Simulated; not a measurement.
Theory: DFT PBE, scalar-relativistic, plane waves, PAW. All cells share a 420 eV cutoff and Γ-centred k meshes spaced at most about 0.3 Å⁻¹ (about 0.25 or finer for metals, 2π included). No spin polarisation.

These are static total energies at zero pressure.

Task: Order these relaxed structures of Al2GaP3 by energy, lowest first, with the energy over the lowest of them.
A.

```
CELL_PARAMETERS angstrom
3.37303 -5.84151 0.00000
3.37303 5.84151 0.00000
-2.24844 0.00000 6.36057
ATOMIC_POSITIONS crystal
Al 0.41695 0.58359 0.00000
Al 0.74972 0.24983 0.99998
Al 0.58359 0.41695 0.50000
Al 0.24983 0.74972 0.49998
Ga 0.08326 0.91678 0.00014
Ga 0.91678 0.08326 0.50014
P 0.70760 0.54091 0.87465
P 0.04189 0.20922 0.87563
P 0.37540 0.87486 0.87460
P 0.54091 0.70760 0.37465
P 0.20922 0.04189 0.37563
P 0.87486 0.37540 0.37460
```

B.

```
CELL_PARAMETERS angstrom
3.59961 0.00000 0.00000
0.00000 3.59961 0.00000
0.00000 0.00000 7.89968
ATOMIC_POSITIONS crystal
Al 0.00000 0.00000 0.91625
Al 0.50000 0.50000 0.60649
Ga 0.50000 0.50000 0.23542
P 0.00000 0.00000 0.56345
P 0.00000 0.00000 0.26328
P 0.50000 0.50000 0.91511
```

Result: A (0 meV/atom), B (411 meV/atom). Forms: A Cc; B P4mm. Counting P atoms around Al and Ga (those within 1.25 times the shortest such distance or 1.15 times the sum of covalent radii, 1.27 where that leaves under three; a slash parts the counts of unlike sites): A has Al 4, Ga 4; B has Al 5/6, Ga 5. B holds P–P pairs (shortest 2.37 Å); in A the shortest P–P distance is 3.89 Å. Both come from invented guesses.

Cells relaxed within their symmetry can be saddle points. Some types were kept out of the candidates beforehand, so the set may lack a known form.
